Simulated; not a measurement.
CaS: a prediction, then the measurements

Theory: DFT PBE, scalar-relativistic, plane waves, PAW.

Plane waves to 420 eV, a k mesh through Γ of 8×8×8 on the computed 2-atom cell and Gaussian smearing (0.02 eV); no spin polarisation.

Relaxed structure:

```
Ca S
1.0
     0.00000    2.85589    2.85589
     2.85589    0.00000    2.85589
     2.85589    2.85589    0.00000
Ca S
1 1
Direct
  0.00000 0.00000 0.00000
  0.50000 0.50000 0.50000
```

| Quantity | Value |
| --- | --- |
| Space group | Fm-3m (No. 225) |
| Volume per atom | 23.29 Å³ |
| Formation energy from the elements' standard states (uncorrected) | -2.171 eV/atom |
| Kohn–Sham band gap | 2.38 eV, indirect from Γ to X |
| Orbital (Löwdin) character of the top 1 eV of the valence band | S 3p 94 %, unprojected 5 % |
| Electron masses at the edge by direction of the standard setting (m_e; one valley, along these axes only; no spin-orbit coupling) | x: 1.4; y: 0.31; z: 0.31 |
| Hole masses at the edge by direction of the standard setting (m_e; one valley, along these axes only; no spin-orbit coupling) | x: 1.2, 1.2, 0.23; y: 1.2, 1.2, 0.23; z: 1.2, 1.2, 0.23 |
| Bulk modulus | 57 GPa |
| Its pressure derivative | 4.1 |
| Electronic dielectric constant xx, yy, zz (independent particles) | 5.4, 5.4, 5.4 |
| Bader charge by site (e) | Ca (1 in the cell) 1.47, S (1 in the cell) -1.47 |

**Against measurements.**

Measured lattice constant a of CaS: 5.69 Å (a printed reference work (data compilation)). This calculation gives 5.712 Å (+0.4 %). The calculation is for 0 K without zero-point motion.

The cell was reached from a generator's guess, though it ends in a space group that the part of the Crystallography Open Database at hand lists for this formula. Kohn–Sham gaps at this level usually fall short of measured ones.

Run times: 4 of the runs behind this (inputs of 2 atoms) took 3.8 to 13 s of wall time each, on one thread of Arm Neoverse V2. Of these: PBE cell relaxation (2 runs), 3.8 to 13 s each; PBE single point, 10 s. Launch command: `dft run input.yaml --threads 1 --pin off --max-ram 2560MiB --backend cpu --events-out ev --progress --plain --runs-dir out`. The times give a sense of scale, and aren't a controlled comparison. The hosts were shared, so the times are rough. The program was a development build.
